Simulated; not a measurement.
# Self-consistent states of YTiO3 from different starts

We look at YTiO3: a test cell of our own (not relaxed), with 20 atoms per cell.

```
CELL_PARAMETERS angstrom
5.30537 0.00000 0.00000
0.00000 5.66764 0.00000
0.00000 0.00000 7.59578
ATOMIC_POSITIONS crystal
O 0.12929 0.45285 0.25012
O 0.19579 0.19130 0.55767
O 0.19751 0.19724 0.93992
O 0.31339 0.69872 0.55579
O 0.31817 0.68733 0.94079
O 0.38011 0.96115 0.75112
O 0.61661 0.04333 0.25515
O 0.70055 0.30573 0.05842
O 0.68780 0.30599 0.44205
O 0.81607 0.81469 0.05688
O 0.81858 0.80869 0.44195
O 0.87686 0.54853 0.75567
Ti 0.00548 0.50290 0.99746
Ti 0.99584 0.50709 0.50714
Ti 0.50609 0.00309 0.99816
Ti 0.50260 0.00082 0.50639
Y 0.03015 0.92536 0.75509
Y 0.48677 0.43059 0.25606
Y 0.51958 0.57723 0.75750
Y 0.97722 0.06817 0.25437
```

Site labels below count the atoms in this order, from 1.

Level of theory: DFT, PBE, PAW (an earlier, harder data set), plane waves, scalar-relativistic.

| Setting | Value |
| --- | --- |
| Plane-wave cutoff | 930 eV |
| k-point mesh | 1×1×1 (Γ-centred) |
| Occupations | Fermi–Dirac smearing, 0.1 eV |

Moments by site are taken inside atomic spheres; the rest lies between them.

A semilocal functional without U tends to delocalise d and f electrons, and can give a metal where the real compound is an insulator.

One k-point is far from converged for this cell: the case tests the SCF and predicts nothing for the material.

The default search lets the program follow hints of a lower state (another filling of open shells, a soft direction), where it sees any. The standard search can try other orders and fillings too, with no guarantee of the lowest state. With a search on, the program may also reshape the start on open shells. Ends within 0.2 meV/atom and 0.1 μB count as one state.

| start | iterations | final moments of Ti13 Ti14 Ti15 Ti16 (μB) | total (μB) | F − F(lowest) (meV/atom) |
| --- | --- | --- | --- | --- |
| standard search for lower states [Ti13 1.00, Ti14 -1.00, Ti15 1.00, Ti16 -1.00 μB] | 110 | -0.42 -0.46 -0.29 -0.21 | -1.98 | 0.0 |
| default search for lower states [Ti13 1.00, Ti14 -1.00, Ti15 1.00, Ti16 -1.00 μB] | 27 | 0.39 -0.40 0.43 -0.36 | 0.10 | 1.3 |

The 2 converged runs end in 2 distinct states. The lowest is magnetic with very unequal moments on like atoms, site moments Ti13 -0.42, Ti14 -0.46, Ti15 -0.29, Ti16 -0.21 μB, total -1.98 μB per cell; it was reached by the start “standard search for lower states [Ti13 1.00, Ti14 -1.00, Ti15 1.00, Ti16 -1.00 μB]”. The search isn't exhaustive: larger magnetic cells and non-collinear orders weren't tried. Sign patterns typed on Ti13 Ti14 Ti15 Ti16: +-+-; other orders that fit weren't typed. States within about 5 meV/atom are too close for this mesh, smearing and search to settle their order.

Of two timed runs behind this (PBE single point; inputs of 20 atoms), the shorter took 12 s of wall time and the longer 1.8 min, on 4 threads (processor not recorded). The program was a development build.
